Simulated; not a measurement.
These are results of an electronic-structure code, DFT PBE, scalar-relativistic, plane waves, PAW, not measurements. Each cell gets a short relaxation within its symmetry: 420 eV, a coarse mesh through Γ, smearing of 0.15 eV, at most 16 steps to 0.08 eV/Å and 0.8 GPa. No spin polarisation. Energies are free energies per atom, good to about 0.1 eV/atom between metallic cells, end volumes are rough, and groups of ends are read at 0.1 Å.

Two unrelaxed guesses for BiN:

A.

```
CELL_PARAMETERS angstrom
-2.04946 2.04946 4.99748
2.04946 -2.04946 4.99748
2.04946 2.04946 -4.99748
ATOMIC_POSITIONS crystal
Bi 0.88335 0.88335 0.00000
Bi 0.11665 0.11665 0.00000
N 0.66159 0.66159 0.00000
N 0.33841 0.33841 0.00000
```

B.

```
CELL_PARAMETERS angstrom
4.74763 0.00000 0.00000
-2.37381 4.11157 0.00000
0.00000 0.00000 8.85958
ATOMIC_POSITIONS crystal
Bi 0.33333 0.66667 0.80885
Bi 0.66667 0.33333 0.80885
Bi 0.66667 0.33333 0.19115
Bi 0.33333 0.66667 0.19115
N 0.00000 0.00000 0.50000
N 0.50000 0.00000 0.00000
N 0.00000 0.50000 0.00000
N 0.50000 0.50000 0.00000
```

**Question.** Does the order of the two change on relaxation?

**Answer.** As given, A is lower by 0.37 eV/atom. Relaxed, A is lower by 0.87 eV/atom, so the order holds. A goes from I4/mmm at 21.0 Å³/atom to I4/mmm at 21.6 Å³/atom and gains 1.66 eV/atom. B goes from P6/mmm at 21.6 Å³/atom to P6/mmm at 24.0 Å³/atom and gains 1.16 eV/atom. The closest pair in A goes from Bi–N at 2.22 Å to Bi–N at 2.19 Å. The closest pair in B goes from Bi–N at 2.18 Å to Bi–N at 2.28 Å. At the end: counting N atoms around Bi (those within 1.25 times the shortest such distance or 1.15 times the sum of covalent radii; a plus sign parts nearer from farther groups), A has Bi 1+4 and B has Bi 3.

No dispersion correction is applied, so the spacing and binding between layers, chains or molecules are poorly described (I4/mmm), and this can change margins and order among such cells. Spin–orbit coupling, which can matter for Bi, is left out.

Run times: of two of the runs behind this (PBE cell relaxation; inputs of 4 to 8 atoms), the shorter took 44 s of wall time and the longer 61 s, on one thread of Arm Neoverse V1. Launch command: `dft run input.yaml --threads 1 --pin off --max-ram 2560MiB --backend cpu --events-out ev --progress --plain --runs-dir out`. The hosts were shared, so the times are rough. The program was a development build.
